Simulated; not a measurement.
Method: DFT PBE, scalar-relativistic, plane waves, PAW. Cutoff 420 eV, Γ-centred meshes of about 0.25 Å⁻¹ or finer for metals and 0.3 Å⁻¹ for insulators (2π included), Gaussian smearing. These runs have no spin polarisation.

A search over trial structures of AlRuN gave this relaxed cell.

```
Al Ru N
1.0
     2.96503    0.00000    0.00000
    -1.48252    2.56779    0.00000
     0.00000    0.00000    9.51963
Al Ru N
2 2 2
Direct
  0.33333 0.66667 0.72475
  0.66667 0.33333 0.44687
  0.00000 0.00000 0.00651
  0.33333 0.66667 0.21017
  0.00000 0.00000 0.79094
  0.33333 0.66667 0.52277
```

Wave vectors count in units of this cell's reciprocal vectors.

Question: Does it survive phonon and random-displacement tests?

Answer: No. The phonons on a 3×3×1 q mesh of the computed 6-atom cell go imaginary, to 134i cm⁻¹ at q = (0.33, 0.33, 0.00). (Phonon run: 12×12×4 k mesh, Gaussian smearing of 0.10 eV.) With atoms moved at random and symmetry off, it falls by 10 meV/atom into Pm (No. 6). Conventional cell: a = 5.186 Å, b = 2.976 Å, c = 9.455 Å, β = 90.7°. Al on its first site is surrounded by 4 N at 1.83–1.93 Å, 9 Al at 2.98–3.18 Å and 3 Ru at 3.21 Å; around Al on its second site lie 4 N at 1.83–1.92 Å, 9 Al at 2.98–3.15 Å and 3 Ru at 3.14 Å; around Ru on its first site lie 1 N at 2.05 Å, 3 Ru at 2.52–2.61 Å, 2 Ru at 2.77 Å and 2 Ru at 2.98 Å; N on its first site has 3 Al at 1.83 Å and 1 Ru at 2.05 Å; 8 more sites not described.

```
Al Ru N
1.0
     5.18649    0.00000    0.00000
     0.00000    2.97639    0.00000
    -0.11518    0.00000    9.45406
Al Ru N
4 4 4
Direct
  0.83147 0.00000 0.27216
  0.32933 0.50000 0.27698
  0.67032 0.50000 0.55109
  0.16725 0.00000 0.55556
  0.46853 0.00000 0.99509
  0.01789 0.50000 0.99005
  0.81024 0.00000 0.79410
  0.37596 0.50000 0.78508
  0.49495 0.00000 0.21174
  0.99800 0.50000 0.20730
  0.83658 0.00000 0.47671
  0.33281 0.50000 0.48015
```

Phonons of metals hang on the k mesh and the smearing.

Wall times, where recorded: PBE cell relaxation (2 runs, 6 to 12 atoms), 44 s to 4.6 min each on one thread; PBE phonon run, 8.2 min on 3 threads. They ran on Intel Xeon Platinum 8375C (Ice Lake). Launch command of the longest: `dft run input.yaml --threads 3 --pin off --max-ram 7680MiB --backend cpu --events-out ev --progress --plain --runs-dir out`. This isn't a like-for-like benchmark. The hosts were shared, and the program was a development build.
